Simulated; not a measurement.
Level of theory: DFT PBE, scalar-relativistic, plane waves, PAW. Cutoff 420 eV, Γ-centred meshes of about 0.25 Å⁻¹ or finer for metals and 0.3 Å⁻¹ for insulators (2π included), Gaussian smearing. No spin polarisation.

These are static total energies at zero pressure.

Two relaxed structures of TaIn4:

A.

```yaml
crystal:
  lattice:
    - [3.54492, 0.00000, 0.00000]
    - [0.00000, 3.54492, 0.00000]
    - [0.00000, 0.00000, 19.95698]
  atoms:
    - { symbol: Ta, position: [0.00000, 0.50000, 0.96791] }
    - { symbol: Ta, position: [0.50000, 0.00000, 0.03209] }
    - { symbol: In, position: [0.00000, 0.50000, 0.55516] }
    - { symbol: In, position: [0.50000, 0.00000, 0.44484] }
    - { symbol: In, position: [0.00000, 0.50000, 0.11763] }
    - { symbol: In, position: [0.50000, 0.00000, 0.88237] }
    - { symbol: In, position: [0.00000, 0.50000, 0.78271] }
    - { symbol: In, position: [0.50000, 0.00000, 0.66999] }
    - { symbol: In, position: [0.50000, 0.00000, 0.21729] }
    - { symbol: In, position: [0.00000, 0.50000, 0.33002] }
```

B.

```yaml
crystal:
  lattice:
    - [-3.28391, 3.28391, 3.28391]
    - [3.28391, -3.28391, 3.28391]
    - [3.28391, 3.28391, -3.28391]
  atoms:
    - { symbol: Ta, position: [0.00000, 0.00000, 0.00000] }
    - { symbol: In, position: [0.00000, 0.50000, 0.00000] }
    - { symbol: In, position: [0.50000, 0.00000, 0.00000] }
    - { symbol: In, position: [0.00000, 0.00000, 0.50000] }
    - { symbol: In, position: [0.50000, 0.50000, 0.50000] }
```

**Question.** Which form is favoured at zero pressure, and by what margin per atom?

**Answer.** A is lower, by 57 meV/atom. A has space group P4/nmm (No. 129), 25.1 Å³/atom and no gap on its mesh; B has space group Im-3m (No. 229), 28.3 Å³/atom and no gap. Counting all near atoms (those within 1.25 times the shortest distance at each site; a plus sign parts nearer from farther groups; a slash parts the counts of unlike sites), A has Ta 9, In 12/13/9+4 and B has Ta 8, In 2+6. The denser one is the lower, and pressure would at first widen the difference. Even the lower one lies +0.10 eV/atom against the reference forms of the elements (uncorrected), so neither is stable at this level. Both come from trial cells of a structure search.

These runs have no spin–orbit coupling, which can matter for Ta. With atoms moved at random, A ended within 5 meV/atom of its own energy, in a cell of lower symmetry. Other cells relaxed within their symmetry can be saddle points.

Wall-clock times, where recorded: PBE cell relaxation (2 runs, 5 to 10 atoms), 17 s to 11 min each on one thread; PBE phonon run, 12 min on 3 threads. They ran on Arm Neoverse V2. Launch command of the longest: `dft run input.yaml --threads 3 --pin off --max-ram 7680MiB --backend cpu --events-out ev --progress --plain --runs-dir out`. This isn't a like-for-like benchmark. The hosts were shared, and the program was a development build.
